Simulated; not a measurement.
# Collinear states of MnB

All numbers below come from DFT PBE, scalar-relativistic, plane waves, PAW.

```
Mn B
1.0
     2.52823    0.00000    0.00000
     0.00000    2.52823    0.00000
     0.00000    0.00000    2.52823
Mn B
1 1
Direct
  0.00000 0.00000 0.00000
  0.50000 0.50000 0.50000
```

| Property | Result |
| --- | --- |
| plane-wave cutoff | 420 eV |
| Γ-centred k-mesh | 16×16×16 |
| occupation rule | Gaussian smearing, 0.1 eV |
| list of starting moments (μB, in atom order) | 4 0 |
| check for lower electronic states after the SCF | off |

All runs keep this geometry, which stands near equilibrium for the lowest state (largest force there 0.000 eV/Å, pressure 0.0 GPa) and needn't be a stable compound; relaxing each order can shift differences of a few meV. A propagation vector, in units of the reciprocal vectors, doubles the cell, which takes an equally dense mesh. The large starts are 5 0 μB. The small starts are 0.5 0 μB. Site moments are spin moments in atom-centred spheres that scale with the neighbour distance. The states are those that the runs reached from these starts; a lower one can exist.

Q: Starts tried: no spin; ferromagnetic; large parallel starting moments; antiferromagnetic, doubled cell, propagation vector (0, 0, 1/2); antiferromagnetic, doubled cell, propagation vector (0, 1/2, 1/2); antiferromagnetic, doubled cell, propagation vector (1/2, 1/2, 1/2); small parallel starting moments. Which state comes out lowest, and what are the moments?

A: The lowest state is ferromagnetic, reached from the start “ferromagnetic” and the start “large parallel starting moments” and the start “small parallel starting moments”, with site moments (μB) Mn +1.00, B -0.06.

```
                                                              start ends energy above lowest (meV/atom) site moments (μB) gap on mesh (eV) P (GPa)
                                                            no spin non-magnetic                            22.2      none over 0.05             metal     -3.7
                                                      ferromagnetic ferromagnetic                            0.00   Mn +1.00, B -0.06             metal      0.0
                                    large parallel starting moments ferromagnetic                            0.00   Mn +1.00, B -0.06             metal      0.0
    antiferromagnetic, doubled cell, propagation vector (0, 0, 1/2) non-magnetic                            22.2      none over 0.05             metal     -3.7
  antiferromagnetic, doubled cell, propagation vector (0, 1/2, 1/2) antiferromagnetic                            17.2  Mn +0.69, Mn -0.69             metal     -1.7
antiferromagnetic, doubled cell, propagation vector (1/2, 1/2, 1/2) non-magnetic                            22.2      none over 0.05             metal     -3.7
                                    small parallel starting moments ferromagnetic                            0.00   Mn +1.00, B -0.06             metal      0.0
```

Cost: 7 runs of about 2.9 core-minutes in all, on Intel Xeon Processor @ 2.50GHz (Skylake/Cascade Lake) (shared hosts).